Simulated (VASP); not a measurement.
# C (Pm-3n) in VASP: notebook, part 2 of 2

VASP 6.6.1. The steps go on from the part before.

**3. Single point, PBEsol**

This run uses another cell than the first one, of 11.06 Å³/atom, 1.612 times its volume.

File INCAR:

```
PREC     = Accurate       # precision mode
ENCUT    = 520            # plane-wave cutoff, eV
EDIFF    = 1E-6           # SCF threshold, eV
ISMEAR   = 0              # smearing method
SIGMA    = 0.1            # smearing width, eV
LREAL    = False          # projectors in reciprocal space
LASPH    = True           # aspherical terms in the spheres
NELM     = 100            # most SCF steps
ALGO     = Fast           # electronic algorithm
ISIF     = 2              # what is computed and relaxed
LWAVE    = False          # write WAVECAR
LCHARG   = False          # write CHGCAR
GGA      = PS             # functional
NBANDS   = 26             # bands
```

File KPOINTS:

```
Automatic mesh
0
Gamma
  4 4 4
```

File POSCAR:

```
C
1.0
    4.4554321148      0.0000000000      0.0000000000
    0.0000000000      4.4554321148      0.0000000000
    0.0000000000      0.0000000000      4.4554321148
C
8
Direct
    0.5000000000      0.5000000000      0.5000000000
    0.0000000000      0.0000000000      0.0000000000
    0.2500000000      0.0000000000      0.5000000000
    0.5000000000      0.2500000000      0.0000000000
    0.5000000000      0.7500000000      0.0000000000
    0.7500000000      0.0000000000      0.5000000000
    0.0000000000      0.5000000000      0.7500000000
    0.0000000000      0.5000000000      0.2500000000
```

Potentials or basis: VASP PAW PBE potentials, release 64 (C).

Command:

```bash
> cat potpaw_PBE.64/C/POTCAR > POTCAR
> mpirun -np 1 vasp_std > vasp.out
```

OUTCAR:

```text
PREC = Accurate
   ENCUT = 520
   EDIFF = 1E-6
   ISMEAR = 0
   LREAL = False
   LASPH = True
   NELM = 100
   ISIF = 2
   GGA = PS

 ion  position               nearest neighbor table
   1  0.500  0.500  0.500-
   2  0.000  0.000  0.000-
   3  0.250  0.000  0.500-
   4  0.500  0.250  0.000-
   5  0.500  0.750  0.000-
   6  0.750  0.000  0.500-
   7  0.000  0.500  0.750-
   8  0.000  0.500  0.250-

  LATTYP: Found a simple cubic cell.
 ALAT       =     4.4554321148

  Lattice vectors:

 A1 = (   4.4554321148,   0.0000000000,   0.0000000000)
 A2 = (   0.0000000000,   4.4554321148,   0.0000000000)
 A3 = (   0.0000000000,   0.0000000000,   4.4554321148)

[... 172 lines left out ...]
  free energy    TOTEN  =       -36.56326761 eV

  energy without entropy =      -36.53535677  energy(sigma->0) =      -36.54931219

 E-fermi :   2.9415     XC(G=0): -10.9047

 val. band max:        2.8976510143   @ k =   0.0000   0.0000   0.0000
 cond. band min:       3.0199754055   @ k =   0.5000   0.5000   0.0000
 fundamental gap:      0.1223243911
 Fermi energy:         2.9414861191

 k-point     1 :       0.0000    0.0000    0.0000
  band No.  band energies     occupation
      1     -11.3571      2.00000
      2      -6.5730      2.00000
      3      -6.5730      2.00000
      4      -6.1934      2.00000
      5      -4.5140      2.00000
      6      -4.5140      2.00000
[... 279 lines left out ...]
     25       4.7014      0.00000
     26       5.4155      0.00000

------------------------ aborting loop because EDIFF is reached ----------------------------------------

  FORCE on cell =-STRESS in cart. coord.  units (eV):
  Direction    XX          YY          ZZ          XY          YZ          ZX
  --------------------------------------------------------------------------------------
  -------------------------------------------------------------------------------------
  Total      -17.7839090    -17.7839090    -17.7839090      0.0000000     -0.0000000     -0.0000000
  in kB     -322.1575522   -322.1575522   -322.1575522      0.0000000     -0.0000000     -0.0000000
  external PRESSURE =    -322.1575522 kB  Pullay stress =       0.0000000 kB

 VOLUME and BASIS-vectors are now :
 -----------------------------------------------------------------------------
  energy-cutoff  :      520.00
  volume of cell :       88.44
      direct lattice vectors                 reciprocal lattice vectors
     4.455432115  0.000000000  0.000000000     0.224445121  0.000000000  0.000000000
     0.000000000  4.455432115  0.000000000     0.000000000  0.224445121  0.000000000
     0.000000000  0.000000000  4.455432115     0.000000000  0.000000000  0.224445121

 POSITION                                       TOTAL-FORCE (eV/Angst)
 -----------------------------------------------------------------------------------
      2.22772      2.22772      2.22772         0.000000      0.000000      0.000000
      0.00000      0.00000      0.00000         0.000000      0.000000      0.000000
      1.11386      0.00000      2.22772        -0.000000      0.000000     -0.000000
      2.22772      1.11386      0.00000         0.000000      0.000000     -0.000000
      2.22772      3.34157      0.00000         0.000000     -0.000000      0.000000
      3.34157      0.00000      2.22772         0.000000     -0.000000     -0.000000
      0.00000      2.22772      3.34157         0.000000     -0.000000     -0.000000
      0.00000      2.22772      1.11386        -0.000000      0.000000      0.000000
 -----------------------------------------------------------------------------------
    total drift:                                0.000000      0.000000     -0.000000

  FREE ENERGIE OF THE ION-ELECTRON SYSTEM (eV)
  ---------------------------------------------------
  free  energy   TOTEN  =       -36.5632676144 eV

  energy  without entropy=      -36.5353567693  energy(sigma->0) =      -36.54931219
```

OSZICAR:

```text
N       E                     dE             d eps       ncg     rms          rms(c)
DAV:   1     0.612427061338E+02    0.61243E+02   -0.14387E+04   520   0.111E+03
DAV:   2    -0.299954691712E+02   -0.91238E+02   -0.82637E+02   632   0.173E+02
DAV:   3    -0.366656573285E+02   -0.66702E+01   -0.63369E+01   758   0.360E+01
DAV:   4    -0.367959531139E+02   -0.13030E+00   -0.12920E+00   702   0.579E+00
DAV:   5    -0.368027091304E+02   -0.67560E-02   -0.67461E-02   728   0.105E+00    0.297E+00
RMM:   6    -0.366181372477E+02    0.18457E+00   -0.18744E-01   542   0.190E+00    0.152E+00
RMM:   7    -0.365626609324E+02    0.55476E-01   -0.15818E-01   554   0.201E+00    0.313E-01
RMM:   8    -0.365627344975E+02   -0.73565E-04   -0.24470E-02   625   0.850E-01    0.173E-01
RMM:   9    -0.365631410340E+02   -0.40654E-03   -0.39727E-03   686   0.288E-01    0.478E-02
RMM:  10    -0.365632596602E+02   -0.11863E-03   -0.10208E-03   733   0.117E-01    0.226E-02
RMM:  11    -0.365632664691E+02   -0.68089E-05   -0.10276E-04   688   0.445E-02    0.117E-02
RMM:  12    -0.365632674633E+02   -0.99424E-06   -0.64819E-05   751   0.229E-02    0.461E-03
RMM:  13    -0.365632676144E+02   -0.15105E-06   -0.82869E-06   604   0.102E-02
   1 F= -.36563268E+02 E0= -.36549312E+02  d E =-.279108E-01
```

stdout:

```text
POSCAR found type information on POSCAR C
 POSCAR found :  1 types and       8 ions
 scaLAPACK will be used
 -----------------------------------------------------------------------------
|                                                                             |
|                                                                             |
|     You enforced a specific xc type in the INCAR file but a different       |
|     I HOPE YOU KNOW WHAT YOU ARE DOING!                                     |
|                                                                             |
 -----------------------------------------------------------------------------

 LDA part: xc-table for (Slater+PW92), standard interpolation
 POSCAR, INCAR and KPOINTS ok, starting setup
 FFT: planning ... GRIDC
 FFT: planning ... GRID_SOFT
 FFT: planning ... GRID
 WAVECAR not read
 entering main loop
```

It took 16 s on 1 thread of Intel Xeon Platinum 8559C (Emerald Rapids), shared host; peak memory 0.18 GiB.

Results:

```
Free energy            : -36.5633 eV
Pressure               : -32.2 GPa
Band gap on the k mesh : none (metal or under the smearing width)
```

Levels at points of the mesh, in eV from the Fermi level:
| k point | band 14 | band 15 | band 16 | band 17 | band 18 | band 19 |
| --- | --- | --- | --- | --- | --- | --- |
| (0.00, 0.00, 0.00) | -1.59 | -1.59 | -1.59 | -0.86 | -0.04 | -0.04 |
| (0.50, 0.00, 0.00) | -1.98 | -0.62 | -0.62 | 0.36 | 0.36 | 0.94 |
| (0.50, 0.50, 0.00) | -0.49 | 0.08 | 0.08 | 0.40 | 0.40 | 1.22 |
| (0.50, 0.50, 0.50) | -0.36 | 0.15 | 0.15 | 1.69 | 1.69 | 1.69 |

Caveat: the pressure on the cell as given is tens of GPa; the PAW data sets were made with another functional, which shifts forces and pressure a little.
